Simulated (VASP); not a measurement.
# LiTaO2 (P-3m1) in VASP: reference runs

How does LiTaO2 come out in PBE? The cell is run as given and disturbed.

All numbers are computed with VASP 6.6.1; they aren't measurements. Logs are shortened: lines on timing, memory, paths and dates and some standing lists are left out, and cuts for length are marked.

## 1. Starting point

Symmetry: P-3m1, No. 164, trigonal system. Conventional cell: a = 2.854 Å, b = 2.854 Å, c = 5.573 Å, α = 90.00°, β = 90.00°, γ = 120.00°. Around Li (site symmetry -3m) lie 6 O at 2.14 Å. Ta (site symmetry -3m) has 6 O at 2.18 Å as nearest neighbours. O (site symmetry 3m) has 3 Li at 2.14 Å and 3 Ta at 2.18 Å as nearest neighbours.

The cell was built by a generator and needn't be a form met in nature.

## 2. Single point, PBE

Contents of INCAR:

```
SYSTEM = LiTaO2
PREC = Accurate
ENCUT = 520
EDIFF = 1E-7
ISMEAR = -1
SIGMA = 0.05
LREAL = .False.
LASPH = .True.
NELM = 80
ALGO = Normal
ISIF = 2
LWAVE = .False.
LCHARG = .False.
GGA = PE
NBANDS = 21
```

Contents of KPOINTS:

```
regular mesh
0
Gamma
  11 11 5
  0 0 0
```

Contents of POSCAR:

```
LiTaO2
1.0
    2.8544000000      0.0000000000      0.0000000000
   -1.4272000000      2.4719800000      0.0000000000
    0.0000000000      0.0000000000      5.5729400000
Li Ta O
1 1 2
Direct
    0.0000000000      0.0000000000      0.5000000000
    0.0000000000      0.0000000000      0.0000000000
    0.6666700000      0.3333300000      0.2553500000
    0.3333300000      0.6666700000      0.7446500000
```

Potentials or basis: VASP PAW PBE potentials, release 64 (Li_sv, Ta_pv, O).

The run is started by

```sh
> cat potpaw_PBE.64/Li_sv/POTCAR potpaw_PBE.64/Ta_pv/POTCAR potpaw_PBE.64/O/POTCAR > POTCAR
> mpirun -np 1 vasp_std > vasp.out
```

OUTCAR:

```text
SYSTEM = LiTaO2
   PREC = Accurate
   ENCUT = 520
   EDIFF = 1E-7
   ISMEAR = -1
   LREAL = .False.
   LASPH = .True.
   NELM = 80
   ISIF = 2
   GGA = PE

 ion  position               nearest neighbor table
   1  0.000  0.000  0.500-   3 2.14   4 2.14   4 2.14   3 2.14   3 2.14   4 2.14   2 2.79   2 2.79

   2  0.000  0.000  0.000-   3 2.18   4 2.18   4 2.18   3 2.18   3 2.18   4 2.18   1 2.79   1 2.79

   3  0.667  0.333  0.255-   1 2.14   1 2.14   1 2.14   2 2.18   2 2.18   2 2.18
   4  0.333  0.667  0.745-   1 2.14   1 2.14   1 2.14   2 2.18   2 2.18   2 2.18

  LATTYP: Found a hexagonal cell.
 ALAT       =     2.8544000000
 C/A-ratio  =     1.9524033072

  Lattice vectors:

 A1 = (   2.8544000000,   0.0000000000,   0.0000000000)
 A2 = (  -1.4272000000,   2.4719800000,   0.0000000000)
 A3 = (   0.0000000000,   0.0000000000,   5.5729400000)

Analysis of symmetry for initial positions (statically):
=====================================================================
 Subroutine PRICEL returns:
 Original cell was already a primitive cell.

 Routine SETGRP: Setting up the symmetry group for a
 hexagonal supercell.

 Subroutine GETGRP returns: Found  4 space group operations
 (whereof  4 operations were pure point group operations)
 out of a pool of 24 trial point group operations.

The static configuration has the point symmetry C_2h.

Analysis of symmetry for dynamics (positions and initial velocities):
=====================================================================
 Subroutine PRICEL returns:
 Original cell was already a primitive cell.

 Routine SETGRP: Setting up the symmetry group for a
 hexagonal supercell.

 Subroutine GETGRP returns: Found  4 space group operations
 (whereof  4 operations were pure point group operations)
 out of a pool of 24 trial point group operations.

The dynamic configuration has the point symmetry C_2h.

 Subroutine INISYM returns: Found  4 space group operations
 (whereof  4 operations are pure point group operations),
 and found     1 'primitive' translations

----------------------------------------------------------------------------------------

                                     Primitive cell

  volume of cell :      39.3228

[... 84 lines left out ...]
   ISTART =      0    job   : 0-new  1-cont  2-samecut
   ICHARG =      2    charge: 1-file 2-atom 10-const
   ISPIN  =      1    spin polarized calculation?
   LNONCOLLINEAR =      F non collinear calculations
   LSORBIT =      F    spin-orbit coupling
   LASPH  =      T    aspherical Exc in radial PAW
   ENCUT  =  520.0 eV  38.22 Ry    6.18 a.u.   5.31  5.31 10.36*2*pi/ulx,y,z
   NELM   =     80;   NELMIN=  2; NELMDL= -5     # of ELM steps
   EDIFF  = 0.1E-06   stopping-criterion for ELM
   LREAL  =      F    real-space projection
   EDIFFG = 0.1E-05   stopping-criterion for IOM
   NSW    =      0    number of steps for IOM
   IBRION =     -1    ionic relax: 0-MD 1-quasi-New 2-CG
   NFREE  =      0    steps in history (QN), initial steepest desc. (CG)
   ISIF   =      2    stress and relaxation
   ISYM   =      2    0-nonsym 1-usesym 2-fastsym
   POTIM  = 0.5000    time-step for ionic-motion
   TEBEG  =    0.0;   TEEND  =   0.0 temperature during run
   PSTRESS=    0.0 pullay stress
   NELECT =      26.0000    total number of electrons
   NUPDOWN=      -1.0000    fix difference up-down
   EMIN   =  10.00;   EMAX   =-10.00  energy-range for DOS
   EFERMI =   0.00;   METHOD = LEGACY
   ISMEAR =    -1;   SIGMA  =   0.05  broadening in eV -4-tet -1-fermi 0-gaus
   EFERMI_NEDOS =   21; number of points for ismear=-14 and -15
   IALGO  =     38    algorithm
   IMIX   =      4    mixing-type and parameters
     AMIX     =   0.40;   BMIX     =  1.00
     AMIX_MAG =   1.60;   BMIX_MAG =  1.00
  volume/ion in A,a.u.               =       9.83        66.34
  Fermi-wavevector in a.u.,A,eV,Ry     =   1.426214  2.695153 27.675408  2.034085
  Thomas-Fermi vector in A             =   2.546515
   LORBIT       =      0    0 simple, 1 ext, 2 COOP (PROOUT), +10 PAW based schemes
   GGA     = PE    functional components
[... 5 lines left out ...]
 non-spin polarized calculation
  energy-cutoff  :      520.00
  volume of cell :       39.32
 maximum number of plane-waves:      1075
 NGX is ok and might be reduce to    24
   NGX = 11   NGY = 11   NGZ = 21

 number of electron      25.9999998 magnetization

 Free energy of the ion-electron system (eV)
  ---------------------------------------------------
  ext. energy  EPLUGINS =         0.00000000
  ---------------------------------------------------
  free energy    TOTEN  =       -32.15239314 eV

  energy without entropy =      -32.14314030  energy(sigma->0) =      -32.14776672

 E-fermi :   6.0745     XC(G=0): -11.6749

 val. band max:        6.0443884162   @ k =   0.3636   0.2727   0.4000
 cond. band min:       6.0875422185   @ k =  -0.0909   0.2727   0.2000
 fundamental gap:      0.0431538023
 Fermi energy:         6.0745457330

 k-point     1 :       0.0000    0.0000    0.0000
  band No.  band energies     occupation
      1     -39.7952      2.00000
      2     -29.5072      2.00000
      3     -28.8165      2.00000
      4     -28.8165      2.00000
      5     -14.4783      2.00000
      6     -13.2475      2.00000
[... 565 lines left out ...]
     20      16.1457      0.00000
     21      17.2804      0.00000

 [... further k-points ...]

------------------------ aborting loop because EDIFF is reached ----------------------------------------

  FORCE on cell =-STRESS in cart. coord.  units (eV):
  Direction    XX          YY          ZZ          XY          YZ          ZX
  --------------------------------------------------------------------------------------
  -------------------------------------------------------------------------------------
  Total        0.1563400      0.1562028      0.1220843     -0.0001185      0.0001568     -0.0002716
  in kB        6.3699583      6.3643692      4.9742357     -0.0048272      0.0063887     -0.0110663
  external PRESSURE =       5.9028544 kB  Pullay stress =       0.0000000 kB

 VOLUME and BASIS-vectors are now :
 -----------------------------------------------------------------------------
  energy-cutoff  :      520.00
  volume of cell :       39.32
      direct lattice vectors                 reciprocal lattice vectors
     2.854400000  0.000000000  0.000000000     0.350336323  0.202267009  0.000000000
    -1.427200000  2.471980000  0.000000000     0.000000000  0.404534017  0.000000000
     0.000000000  0.000000000  5.572940000     0.000000000  0.000000000  0.179438501

 POSITION                                       TOTAL-FORCE (eV/Angst)
 -----------------------------------------------------------------------------------
      0.00000      0.00000      2.78647        -0.000000      0.000000      0.000000
      0.00000      0.00000      0.00000        -0.000000      0.000000      0.000000
      1.42721      0.82399      1.42305        -0.000113      0.000065      0.063011
     -0.00001      1.64799      4.14989         0.000113     -0.000065     -0.063011
 -----------------------------------------------------------------------------------
    total drift:                                0.000000     -0.000000      0.000000

  FREE ENERGIE OF THE ION-ELECTRON SYSTEM (eV)
  ---------------------------------------------------
  free  energy   TOTEN  =       -32.1523931392 eV

  energy  without entropy=      -32.1431403001  energy(sigma->0) =      -32.14776672
```

Wall time 73 s (1 thread of Intel Xeon 6975P-C (Granite Rapids), shared host); peak memory 0.25 GiB.

Results:

```yaml
Free_energy: -32.1524 eV
Largest_force: 0.063 eV/Å
Band_gap_on_the_k_mesh: none (metal or under the smearing width)
```

Forces in eV/Å, atoms in the order of the input:
```
Li   0.000  0.000  0.000
Ta   0.000  0.000  0.000
O    0.000  0.000  0.063
O    0.000  0.000 -0.063
```

Levels at points of the mesh, in eV from the Fermi level:
| k point | band 11 | band 12 | band 13 | band 14 | band 15 | band 16 |
| --- | --- | --- | --- | --- | --- | --- |
| (0.00, 0.00, 0.00) | -3.21 | -3.21 | -1.31 | 0.73 | 0.73 | 2.86 |

Caveat: the cutoff is under 1.25 times the usual one of these potentials, so pressure, stress and relaxed cells hold a basis-set (Pulay) error. The run has no spin-orbit coupling, so splittings on Ta are missing.

## 3. Single point, PBE (atoms moved at random, drawn with an rms of 0.05 Å)

Contents of INCAR:

```
SYSTEM = LiTaO2
ALGO = Normal
EDIFF = 1E-7
ENCUT = 520
GGA = PE
ISIF = 2
ISMEAR = -1
LASPH = .TRUE.
LCHARG = .FALSE.
LREAL = .FALSE.
LWAVE = .FALSE.
NBANDS = 21
NELM = 80
PREC = Accurate
SIGMA = 0.05
```

Contents of KPOINTS:

```
k-points
0
G
  11 11 5
  0 0 0
```

Contents of POSCAR:

```
LiTaO2
1.0
    2.8544000000      0.0000000000      0.0000000000
   -1.4272000000      2.4719800000      0.0000000000
    0.0000000000      0.0000000000      5.5729400000
Li Ta O
1 1 2
Direct
    0.0051630000     -0.0198770000      0.5037880000
   -0.0071210000     -0.0094340000     -0.0006530000
    0.6674110000      0.3149190000      0.2577850000
    0.3269730000      0.6534980000      0.7429830000
```

Potentials or basis: VASP PAW PBE potentials, release 64 (Li_sv, Ta_pv, O).

The run is started by

```sh
> cat potpaw_PBE.64/Li_sv/POTCAR potpaw_PBE.64/Ta_pv/POTCAR potpaw_PBE.64/O/POTCAR > POTCAR
> mpirun -np 1 vasp_std > vasp.out
```

OUTCAR:

```text
SYSTEM = LiTaO2
   EDIFF = 1E-7
   ENCUT = 520
   GGA = PE
   ISIF = 2
   ISMEAR = -1
   LASPH = .TRUE.
   LREAL = .FALSE.
   NELM = 80
   PREC = Accurate

 ion  position               nearest neighbor table
   1  0.005  0.980  0.504-   4 2.08   4 2.13   3 2.14   3 2.14   4 2.14   3 2.15   2 2.76   2 2.81

   2  0.993  0.991  0.999-   3 2.16   4 2.17   4 2.18   4 2.19   3 2.20   3 2.21   1 2.76   1 2.81

   3  0.667  0.315  0.258-   1 2.14   1 2.14   1 2.15   2 2.16   2 2.20   2 2.21
   4  0.327  0.653  0.743-   1 2.08   1 2.13   1 2.14   2 2.17   2 2.18   2 2.19

  LATTYP: Found a hexagonal cell.
 ALAT       =     2.8544000000
 C/A-ratio  =     1.9524033072

  Lattice vectors:

 A1 = (   2.8544000000,   0.0000000000,   0.0000000000)
 A2 = (  -1.4272000000,   2.4719800000,   0.0000000000)
 A3 = (   0.0000000000,   0.0000000000,   5.5729400000)

Analysis of symmetry for initial positions (statically):
=====================================================================
 Subroutine PRICEL returns:
 Original cell was already a primitive cell.

 Routine SETGRP: Setting up the symmetry group for a
 hexagonal supercell.

 Subroutine GETGRP returns: Found  1 space group operations
 (whereof  1 operations were pure point group operations)
 out of a pool of 24 trial point group operations.

The static configuration has the point symmetry C_1 .

Analysis of symmetry for dynamics (positions and initial velocities):
=====================================================================
 Subroutine PRICEL returns:
 Original cell was already a primitive cell.

 Routine SETGRP: Setting up the symmetry group for a
 hexagonal supercell.

 Subroutine GETGRP returns: Found  1 space group operations
 (whereof  1 operations were pure point group operations)
 out of a pool of 24 trial point group operations.

The dynamic configuration has the point symmetry C_1 .

 Subroutine INISYM returns: Found  1 space group operations
 (whereof  1 operations are pure point group operations),
 and found     1 'primitive' translations

----------------------------------------------------------------------------------------

                                     Primitive cell

  volume of cell :      39.3228

  direct lattice vectors                    reciprocal lattice vectors
     2.854400000  0.000000000  0.000000000     0.350336323  0.202267009  0.000000000
    -1.427200000  2.471980000  0.000000000     0.000000000  0.404534017  0.000000000
     0.000000000  0.000000000  5.572940000     0.000000000  0.000000000  0.179438501

  length of vectors
     2.854400000  2.854397478  5.572940000     0.404533660  0.404534017  0.179438501

  position of ions in fractional coordinates (direct lattice)
     0.005163000  0.980123000  0.503788000
     0.992879000  0.990566000  0.999347000
     0.667411000  0.314919000  0.257785000
     0.326973000  0.653498000  0.742983000

  ion indices of the primitive-cell ions
   primitive index   ion index
                 1           1
                 2           2
                 3           3
                 4           4

----------------------------------------------------------------------------------------

 KPOINTS: k-points

Automatic generation of k-mesh.
 Grid dimensions read from file:
 generate k-points for:   11   11    5

 Generating k-lattice:

  Cartesian coordinates                     Fractional coordinates (reciprocal lattice)
     0.031848757  0.018387910  0.000000000     0.090909091  0.000000000  0.000000000
     0.000000000  0.036775820  0.000000000     0.000000000  0.090909091  0.000000000
     0.000000000  0.000000000  0.035887700     0.000000000  0.000000000  0.200000000

  Length of vectors
     0.036775787  0.036775820  0.035887700

  Shift w.r.t. Gamma in fractional coordinates (k-lattice)
     0.000000000  0.000000000  0.000000000

 Subroutine IBZKPT returns following result:
 ===========================================

 Found    303 irreducible k-points:

 Following reciprocal coordinates:
            Coordinates               Weight
  0.000000  0.000000  0.000000      1.000000
  0.090909  0.000000  0.000000      2.000000
  0.000000  0.090909  0.000000      2.000000
 -0.090909  0.090909  0.000000      2.000000
  0.181818  0.000000  0.000000      2.000000
  0.000000  0.181818  0.000000      2.000000
[... 16 lines left out ...]
 -0.181818  0.272727  0.000000      2.000000
  0.090909  0.181818  0.000000      2.000000
 [... further k-points ...]
   k-points           NKPTS =    303   k-points in BZ     NKDIM =    303   number of bands    NBANDS=     21
   number of dos      NEDOS =    301   number of ions     NIONS =      4
   total plane-waves  NPLWV =  24192
   dimension x,y,z NGX =    24 NGY =   24 NGZ =   42
   dimension x,y,z NGXF=    48 NGYF=   48 NGZF=   84
   ions per type =               1   1   2
   NGX,Y,Z   is equivalent  to a cutoff of  13.98, 13.98, 12.53 a.u.
   NGXF,Y,Z  is equivalent  to a cutoff of  27.96, 27.96, 25.06 a.u.
 SYSTEM =  LiTaO2
   PREC   = accura    normal or accurate (medium, high low for compatibility)
   ISTART =      0    job   : 0-new  1-cont  2-samecut
   ICHARG =      2    charge: 1-file 2-atom 10-const
   ISPIN  =      1    spin polarized calculation?
   LNONCOLLINEAR =      F non collinear calculations
   LSORBIT =      F    spin-orbit coupling
   LASPH  =      T    aspherical Exc in radial PAW
   ENCUT  =  520.0 eV  38.22 Ry    6.18 a.u.   5.31  5.31 10.36*2*pi/ulx,y,z
   NELM   =     80;   NELMIN=  2; NELMDL= -5     # of ELM steps
   EDIFF  = 0.1E-06   stopping-criterion for ELM
   LREAL  =      F    real-space projection
   EDIFFG = 0.1E-05   stopping-criterion for IOM
   NSW    =      0    number of steps for IOM
   IBRION =     -1    ionic relax: 0-MD 1-quasi-New 2-CG
   NFREE  =      0    steps in history (QN), initial steepest desc. (CG)
   ISIF   =      2    stress and relaxation
   ISYM   =      2    0-nonsym 1-usesym 2-fastsym
   POTIM  = 0.5000    time-step for ionic-motion
   TEBEG  =    0.0;   TEEND  =   0.0 temperature during run
   PSTRESS=    0.0 pullay stress
   NELECT =      26.0000    total number of electrons
   NUPDOWN=      -1.0000    fix difference up-down
   EMIN   =  10.00;   EMAX   =-10.00  energy-range for DOS
   EFERMI =   0.00;   METHOD = LEGACY
   ISMEAR =    -1;   SIGMA  =   0.05  broadening in eV -4-tet -1-fermi 0-gaus
   EFERMI_NEDOS =   21; number of points for ismear=-14 and -15
   IALGO  =     38    algorithm
   IMIX   =      4    mixing-type and parameters
     AMIX     =   0.40;   BMIX     =  1.00
     AMIX_MAG =   1.60;   BMIX_MAG =  1.00
  volume/ion in A,a.u.               =       9.83        66.34
  Fermi-wavevector in a.u.,A,eV,Ry     =   1.426214  2.695153 27.675408  2.034085
  Thomas-Fermi vector in A             =   2.546515
   LORBIT       =      0    0 simple, 1 ext, 2 COOP (PROOUT), +10 PAW based schemes
   GGA     = PE    functional components
[... 5 lines left out ...]
 non-spin polarized calculation
  energy-cutoff  :      520.00
  volume of cell :       39.32
 maximum number of plane-waves:      1075
 NGX is ok and might be reduce to    24
   NGX = 11   NGY = 11   NGZ = 21

 number of electron      26.0000002 magnetization

 Free energy of the ion-electron system (eV)
  ---------------------------------------------------
  ext. energy  EPLUGINS =         0.00000000
  ---------------------------------------------------
  free energy    TOTEN  =       -32.14298964 eV

  energy without entropy =      -32.13387627  energy(sigma->0) =      -32.13843295

 E-fermi :   6.0089     XC(G=0): -11.6833

 val. band max:        5.9961916828   @ k =   0.2727  -0.0909  -0.2000
 cond. band min:       6.0238979178   @ k =  -0.1818   0.2727  -0.2000
 fundamental gap:      0.0277062351
 Fermi energy:         6.0088748817

 k-point     1 :       0.0000    0.0000    0.0000
  band No.  band energies     occupation
      1     -39.7430      2.00000
      2     -29.5510      2.00000
      3     -28.8678      2.00000
      4     -28.8633      2.00000
      5     -14.4565      2.00000
      6     -13.2426      2.00000
[... 550 lines left out ...]
      5     -13.8120      2.00000
      6     -13.2852      2.00000
[... 13 lines left out ...]
     20      15.4097      0.00000
     21      19.0917      0.00000

 [... further k-points ...]

------------------------ aborting loop because EDIFF is reached ----------------------------------------

  FORCE on cell =-STRESS in cart. coord.  units (eV):
  Direction    XX          YY          ZZ          XY          YZ          ZX
  --------------------------------------------------------------------------------------
  -------------------------------------------------------------------------------------
  Total        0.0555568     -0.0396472     -0.3257954     -0.1052498      0.1173813     -0.2572774
  in kB        2.2636187     -1.6153947    -13.2742910     -4.2883238      4.7826152    -10.4825771
  external PRESSURE =      -4.2086890 kB  Pullay stress =       0.0000000 kB

 VOLUME and BASIS-vectors are now :
 -----------------------------------------------------------------------------
  energy-cutoff  :      520.00
  volume of cell :       39.32
      direct lattice vectors                 reciprocal lattice vectors
     2.854400000  0.000000000  0.000000000     0.350336323  0.202267009  0.000000000
    -1.427200000  2.471980000  0.000000000     0.000000000  0.404534017  0.000000000
     0.000000000  0.000000000  5.572940000     0.000000000  0.000000000  0.179438501

 POSITION                                       TOTAL-FORCE (eV/Angst)
 -----------------------------------------------------------------------------------
     -1.38409      2.42284      2.80758        -0.016227      0.004710     -0.147700
      1.42034      2.44866      5.56930         0.213904     -0.160645      0.317757
      1.45561      0.77847      1.43662        -0.214719      0.131629     -0.257566
      0.00064      1.61543      4.14060         0.017042      0.024307      0.087510
 -----------------------------------------------------------------------------------
    total drift:                                0.000391     -0.000134     -0.000042

  FREE ENERGIE OF THE ION-ELECTRON SYSTEM (eV)
  ---------------------------------------------------
  free  energy   TOTEN  =       -32.1429896350 eV

  energy  without entropy=      -32.1338762701  energy(sigma->0) =      -32.13843295
```

Wall time 2.5 min (1 thread of Intel Xeon 6975P-C (Granite Rapids), shared host); peak memory 0.34 GiB.

What came out:

* Free energy: -32.1430 eV
* Largest force: 0.415 eV/Å
* Band gap on the k mesh: none (metal or under the smearing width)

Forces in eV/Å, atoms in the order of the input:
```
Li  -0.016  0.005 -0.148
Ta   0.214 -0.161  0.318
O   -0.215  0.132 -0.258
O    0.017  0.024  0.088
```

Caveat: the cutoff is under 1.25 times the usual one of these potentials, so pressure, stress and relaxed cells hold a basis-set (Pulay) error.
